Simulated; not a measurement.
Free-standing sheet of LaP, relaxed with PBE+D3(BJ):

```yaml
crystal:
  lattice:
    - [4.80102, 0.00000, 0.00000]
    - [-2.40051, 4.15780, 0.00000]
    - [0.00000, 0.00000, 28.00000]
  periodic: [true, true, false]
  atoms:
    - { symbol: La, position: [0.33333, 0.66667, 0.50000] }
    - { symbol: P, position: [0.66667, 0.33333, 0.50000] }
```

All runs: unnamed code, plane waves and PAW. First level: PBE+D3(BJ), scalar-relativistic. Plane waves to 420 eV, a k mesh through Γ of 9×9×1 on the computed 2-atom cell and Gaussian smearing (0.02 eV); no spin polarisation. The sheet is isolated along c (Coulomb cut-off).

```
Band gap on the sampled k points                  : 1.18 eV
Least direct gap                                  : 1.47 eV
Ionisation potential from the Kohn-Sham band edge : 3.56 eV
Electron affinity from the Kohn-Sham band edge    : 2.38 eV
```

(1) What does PBE+D3(BJ) with spin-orbit coupling give at the same atoms (9×9×1 mesh, 420 eV)?

Empty f levels come out too low without a Hubbard U and can form the conduction band's edge or flat bands above it. The sheet is a generated trial structure of the honeycomb type, which may not exist.

## Answers

(1) Band gap on the sampled k points 1.07 eV; least direct gap 1.31 eV; ionisation potential from the Kohn-Sham band edge 3.46 eV; electron affinity from the Kohn-Sham band edge 2.39 eV.

Spin-orbit coupling narrows the gap by 0.11 eV: against the vacuum the valence top moves by +0.11 eV and the conduction bottom by 0.00 eV.

Wall time of the runs with 2 atoms in the input: PBE+D3(BJ) single point, 37 s; PBE+D3(BJ) single point with spin-orbit coupling, 91 s. They ran on 2 threads of Arm Neoverse V1. Launch command: `dft run input.yaml --threads 2 --pin off --max-ram 5632MiB --backend cpu --events-out ev --progress --plain --runs-dir out`. The times give a sense of scale, and aren't a controlled comparison. The hosts were shared, and the program was a development build.
